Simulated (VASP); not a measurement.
# Ag (an interface model): relaxation of cell and atoms with PBE

The system is Ag (an interface model).

```
Ag
1.0
     2.93077    0.00000    0.00000
    -1.46539    2.53812    0.00000
     0.00000    0.00000   11.96483
Ag
5
Direct
  0.00000 0.00000 0.00000
  0.33333 0.66667 0.20000
  0.66667 0.33333 0.40000
  0.00000 0.00000 0.60000
  0.33333 0.66667 0.80000
```

The cell was built by a generator and needn't be a form met in nature.

```yaml
Program: VASP 6.6.1
Task: relaxation of cell and atoms
Functional: PBE
Potentials_or_basis: VASP PAW PBE potentials, release 64 (Ag)
Cutoff: 520 eV
k_mesh: 18 × 18 × 7
Occupations: methfessel-paxton, width 0.1 eV
Spin: no spin polarisation
Dipole_correction: no
Further_INCAR_settings: ALGO = Normal; EDIFF = 1e-06; IBRION = 2; EDIFFG = -0.01; NSW = 90; ISIF = 3
```

- Relaxed volume: 17.82 Å³/atom
- Relaxed cell: a = 2.931 Å, b = 2.931 Å, c = 11.978 Å, α = 90.00°, β = 90.00°, γ = 120.00°
- Space group after relaxing (to 0.05 Å): P-3m1 (No. 164)
- Energy gained by relaxing: 0.0 meV/atom
- Ionic steps: 3
- Pressure after relaxing: 0.0 GPa
- Largest force after relaxing: 0.010 eV/Å
- Band gap on the k mesh: none (metal or under the smearing width)

Forces on the atoms (eV/Å):
```
Ag   0.000  0.000  0.004
Ag   0.000  0.000  0.010
Ag   0.000  0.000  0.000
Ag   0.000  0.000 -0.010
Ag   0.000  0.000 -0.004
```

Stress tensor (GPa, compression positive):
```
 0.08  0.00  0.00
 0.00  0.08  0.00
 0.00  0.00 -0.09
```

Step by step:
| step | energy change (eV) | largest force (eV/Å) | pressure (GPa) | volume (Å³) |
| --- | --- | --- | --- | --- |
| 1 | 0.0000 | 0.0178 | 0.13 | 89.00 |
| 2 | -0.0001 | 0.0148 | 0.09 | 89.03 |
| 3 | -0.0001 | 0.0096 | 0.03 | 89.10 |

Final structure:
```
Ag
1.0
     2.93077    0.00000    0.00000
    -1.46539    2.53812    0.00000
     0.00000    0.00000   11.97808
Ag
5
Direct
  0.00000 0.00000 0.00022
  0.33333 0.66667 0.20022
  0.66667 0.33333 0.40000
  0.00000 0.00000 0.59978
  0.33333 0.66667 0.79978
```

Levels at points of the mesh, in eV from the Fermi level:
```
           k point  band 26  band 27  band 28  band 29  band 30  band 31
(0.00, 0.00, 0.00)    -3.15    -3.06    -3.06    -1.82    -1.82     5.37
(0.50, 0.00, 0.00)     0.01     0.25     1.12     1.13     1.53     3.60
```

Wall time 4.1 min on 2 MPI ranks on Intel(R) Xeon(R) 6975P-C (Granite Rapids) (shared host), peak memory 0.57 GiB a rank.
